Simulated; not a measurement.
Level of theory: DFT PBE, scalar-relativistic, plane waves, PAW. All cells share a 420 eV cutoff and Γ-centred k meshes spaced about 0.3 Å⁻¹ or finer (0.25 for metals, 2π included). No spin polarisation in the final relaxations.

Each of these unrelaxed guesses is relaxed in cell and atoms within its symmetry. A guess keeps its type if space group and coordination stay and the shape of the cell changes little (axis ratios within about 15 %, angles within 6°); the volume may change.

1. Sn2GeN2

```cif
data_structure
_symmetry_space_group_name_H-M 'P31m'
_symmetry_Int_Tables_number 157
_cell_length_a 5.8837
_cell_length_b 5.8837
_cell_length_c 6.9490
_cell_angle_alpha 90.000
_cell_angle_beta 90.000
_cell_angle_gamma 120.000
_cell_volume 208.33
loop_
_atom_site_label
_atom_site_type_symbol
_atom_site_symmetry_multiplicity
_atom_site_Wyckoff_symbol
_atom_site_fract_x
_atom_site_fract_y
_atom_site_fract_z
_atom_site_occupancy
Sn1 Sn 3 c 0.27472 0.00000 0.90419 1
Sn2 Sn 1 a 0.00000 0.00000 0.78607 1
Ge1 Ge 2 b 0.33333 0.66667 0.63421 1
N1 N 1 a 0.00000 0.00000 0.03833 1
N2 N 2 b 0.33333 0.66667 0.34917 1
N3 N 1 a 0.00000 0.00000 0.39402 1
```

2. Sn2GeN2

```cif
data_structure
_symmetry_space_group_name_H-M 'P-3m1'
_symmetry_Int_Tables_number 164
_cell_length_a 4.0653
_cell_length_b 4.0653
_cell_length_c 5.9885
_cell_angle_alpha 90.000
_cell_angle_beta 90.000
_cell_angle_gamma 120.000
_cell_volume 85.71
loop_
_atom_site_label
_atom_site_type_symbol
_atom_site_symmetry_multiplicity
_atom_site_Wyckoff_symbol
_atom_site_fract_x
_atom_site_fract_y
_atom_site_fract_z
_atom_site_occupancy
Sn1 Sn 2 d 0.33333 0.66667 0.45370 1
Ge1 Ge 1 a 0.00000 0.00000 0.00000 1
N1 N 2 d 0.33333 0.66667 0.21530 1
```

3. SnBi4Te

```cif
data_structure
_symmetry_space_group_name_H-M 'R-3m:H'
_symmetry_Int_Tables_number 166
_cell_length_a 6.5308
_cell_length_b 6.5308
_cell_length_c 17.8253
_cell_angle_alpha 90.000
_cell_angle_beta 90.000
_cell_angle_gamma 120.000
_cell_volume 658.42
loop_
_atom_site_label
_atom_site_type_symbol
_atom_site_symmetry_multiplicity
_atom_site_Wyckoff_symbol
_atom_site_fract_x
_atom_site_fract_y
_atom_site_fract_z
_atom_site_occupancy
Sn1 Sn 3 a 0.00000 0.00000 0.00000 1
Bi1 Bi 6 c 0.00000 0.00000 0.24520 1
Bi2 Bi 6 c 0.33333 0.66667 0.02140 1
Te1 Te 3 b 0.33333 0.66667 0.16667 1
```

4. Sn4H

```cif
data_structure
_symmetry_space_group_name_H-M 'P-43m'
_symmetry_Int_Tables_number 215
_cell_length_a 4.8600
_cell_length_b 4.8600
_cell_length_c 4.8600
_cell_angle_alpha 90.000
_cell_angle_beta 90.000
_cell_angle_gamma 90.000
_cell_volume 114.79
loop_
_atom_site_label
_atom_site_type_symbol
_atom_site_symmetry_multiplicity
_atom_site_Wyckoff_symbol
_atom_site_fract_x
_atom_site_fract_y
_atom_site_fract_z
_atom_site_occupancy
Sn1 Sn 4 e 0.75000 0.25000 0.75000 1
H1 H 1 a 0.00000 0.00000 0.00000 1
```

5. GeN

```cif
data_structure
_symmetry_space_group_name_H-M 'R-3m:H'
_symmetry_Int_Tables_number 166
_cell_length_a 3.1000
_cell_length_b 3.1000
_cell_length_c 20.1000
_cell_angle_alpha 90.000
_cell_angle_beta 90.000
_cell_angle_gamma 120.000
_cell_volume 167.28
loop_
_atom_site_label
_atom_site_type_symbol
_atom_site_symmetry_multiplicity
_atom_site_Wyckoff_symbol
_atom_site_fract_x
_atom_site_fract_y
_atom_site_fract_z
_atom_site_occupancy
Ge1 Ge 6 c 0.00000 0.00000 0.06100 1
N1 N 6 c 0.66667 0.33333 0.09233 1
```

Question: Which keep their type?

Answer: Guesses 4 and 5 keep their type.

| guess | kept | start group | end group | V start (Å³/atom) | V end | b/a and c/a, end over start | nearest neighbours start | nearest neighbours end |
| --- | --- | --- | --- | --- | --- | --- | --- | --- |
| 1 | no | P31m | P31m | 20.8 | 20.8 | 1.00, 1.07 | Ge 1, N 1/2/4, Sn 2/4 | Ge 1, N 1, Sn 1/3 |
| 2 | no | P-3m1 | P-3m1 | 17.1 | 16.9 | 1.00, 2.12 | Ge 6, N 1, Sn 1 | Ge 6, N 4, Sn 1 |
| 3 | no | R-3m | R-3m | 36.6 | 32.5 | 1.00, 1.22 | Bi 1, Sn 12, Te 2 | Bi 8, Sn 8, Te 8 |
| 4 | yes | P-43m | P-43m | 23.0 | 23.8 | 1.00, 1.00 | H 4, Sn 1 | H 4, Sn 1 |
| 5 | yes | R-3m | R-3m | 13.9 | 15.1 | 1.00, 1.09 | Ge 3, N 3 | Ge 3, N 3 |

Neighbours count within 15 % of an atom's shortest distance; end groups are read at 0.02 Å (0.05 Å in metals).

Weakly bound directions are ill-defined at this level, which has no dispersion term (Sn2GeN2 P31m, Sn2GeN2 P-3m1, GeN R-3m). Spin–orbit coupling, which can matter for Bi and Te, is left out. A magnetic state wasn't ruled out in cells without spin, among them Sn4H P-43m. Cells relaxed within their symmetry can be saddle points.

In counts of neighbours, a slash parts the counts of unlike sites.

Run times: 10 of the runs behind this (PBE cell relaxation; inputs of 4 to 10 atoms) took 9.1 s to 9.1 min of wall time each (median 80 s), on one thread of various AMD EPYC and Intel Xeon processors. Launch command: `dft run input.yaml --threads 1 --pin off --max-ram 2560MiB --backend cpu --events-out ev --progress --plain --runs-dir out`. The hosts were shared, so the times are rough. The program was a development build.
